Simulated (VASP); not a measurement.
Set up this calculation in VASP 6.6.1, as the native input.

* Task: single point
* Functional: r2SCAN
* Potentials or basis: VASP PAW PBE potentials, release 64 (Ga_d, N)
* Cutoff: 520 eV
* k mesh: 9 × 9 × 1
* Occupations: gaussian, width 0.02 eV
* Spin: no spin polarisation
* Dipole correction: yes
* Further INCAR settings: ALGO = Normal; EDIFF = 1e-07; NBANDS = 16

Slab: GaN, a slab with vacuum.

```
Ga N
1.0
     3.18130    0.00000    0.00000
    -1.59065    2.75509    0.00000
     0.00000    0.00000   28.00000
Ga N
1 1
Direct
  0.33333 0.66667 0.50000
  0.66667 0.33333 0.50000
```

The cell was built by a generator and needn't be a form met in nature.

These files were run (other wordings do the same):

POSCAR

```
GaN
1.0
    3.1813026231      0.0000000000      0.0000000000
   -1.5906513115      2.7550888887      0.0000000000
    0.0000000000      0.0000000000     28.0000000000
Ga N
1 1
Direct
    0.3333333333      0.6666666667      0.5000000000
    0.6666666667      0.3333333333      0.5000000000
```

INCAR.step1

```
SYSTEM = GaN
ALGO = Normal
DIPOL = 0.5 0.5 0.500
EDIFF = 1E-4
ENCUT = 520
GGA = PE
IDIPOL = 3
ISMEAR = 0
LASPH = .TRUE.
LCHARG = .FALSE.
LDIPOL = .TRUE.
LREAL = .FALSE.
LWAVE = .TRUE.
NBANDS = 16
NELM = 100
PREC = Accurate
SIGMA = 0.02
```

INCAR.step2

```
SYSTEM = GaN
ALGO = Normal
DIPOL = 0.5 0.5 0.500
EDIFF = 1E-7
ENCUT = 520
IDIPOL = 3
ISIF = 2
ISMEAR = 0
ISTART = 1
LASPH = .TRUE.
LCHARG = .FALSE.
LDIPOL = .TRUE.
LMIXTAU = .TRUE.
LREAL = .FALSE.
LWAVE = .FALSE.
METAGGA = R2SCAN
NBANDS = 16
NELM = 100
PREC = Accurate
SIGMA = 0.02
```

KPOINTS

```
k-points
0
G
  9 9 1
  0 0 0
```

Potentials or basis: VASP PAW PBE potentials, release 64 (Ga_d, N).

The run is started by

```sh
$ cat potpaw_PBE.64/Ga_d/POTCAR potpaw_PBE.64/N/POTCAR > POTCAR
$ cp INCAR.step1 INCAR
$ mpirun -np 1 vasp_std > vasp.out
$ cp INCAR.step2 INCAR
$ mpirun -np 1 vasp_std > vasp.out
```

It gave:

* Band gap on the k mesh: 2.75 eV, indirect (least direct gap 2.91 eV)

Run time: 3.8 min on 1 thread of AMD EPYC 9R45 96-Core Processor (Zen 5) (shared host), peak memory 0.37 GiB.
